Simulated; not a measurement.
A crystal relaxed with r2SCAN has space group P-4m2 (No. 115) and a = 4.051 Å, c = 11.210 Å.

| atom | site | x | y | z |
| --- | --- | --- | --- | --- |
| Xx | 2g | 0.5000 | 0.0000 | 0.8977 |
| P | 1b | 0.5000 | 0.5000 | 0.0000 |
| P | 2e | 0.0000 | 0.0000 | 0.2255 |
| Sn | 2g | 0.5000 | 0.0000 | 0.3553 |
| P | 1c | 0.5000 | 0.5000 | 0.5000 |

With r2SCAN the valence top lies at Γ and the conduction bottom at X, 0.278 eV higher; the smallest vertical gap, at Γ, is 0.284 eV. Least and direct gap differ so little that the kind isn't settled. A second conduction valley, at Γ, lies only 5 meV higher, so their order isn't settled. The HSE06 gap is indirect, 0.63 eV (Γ to X), below the direct gap of 0.64 eV at Γ. Least and direct gap differ so little that the kind isn't settled. A second conduction valley, at Γ, lies only 13 meV higher, so their order isn't settled. With PBE the gap is 0.04 eV and direct, at Γ. (This is within a few times the smearing of 0.02 eV, so the filling near the edges can be smeared.) Meshes: r2SCAN 6×6×2, HSE06 4×4×2, PBE 6×6×2.

Question: Which element is Xx?
A. Cd
B. Hg
C. Zn
D. Mg

Answer: C. Xx is Zn: ZnSnP2, ordered on the zincblende lattice (P-4m2) with 8 atoms a cell. Zn has 4 P at 2.33–2.45 Å; P has 4 Zn at 2.33 Å; P has 2 Zn at 2.45 Å and 2 Sn at 2.49 Å; Sn has 4 P at 2.49–2.59 Å; P has 4 Sn at 2.59 Å.

These are computed values for a spin-unpolarised cell that may be hypothetical; none is a measurement.

No spin-orbit coupling is included; it can move band edges with weight on the heavy atoms by tenths of an eV.

Gaps or overlaps of about a tenth of an eV are at the limit of these meshes: between the points read a gap can be smaller or closed.

The meshes of the hybrids are coarse, so their gaps aren't converged to the digits shown.

Wall time of the runs with 8 atoms in the input: r2SCAN single point, 13 s on 2 threads; PBE band structure, 20 s on 2 threads; PBE relaxation, 55 s on 2 threads; HSE06 single point, 60 s on one NVIDIA H100 GPU, with 2 threads; r2SCAN relaxation, 62 s on 2 threads. They ran on 2 threads of AMD EPYC 7R13 (Zen 3), plus one NVIDIA H100 GPU for one of the runs. This isn't a like-for-like benchmark. The hosts were shared with other jobs. The program was a development build.
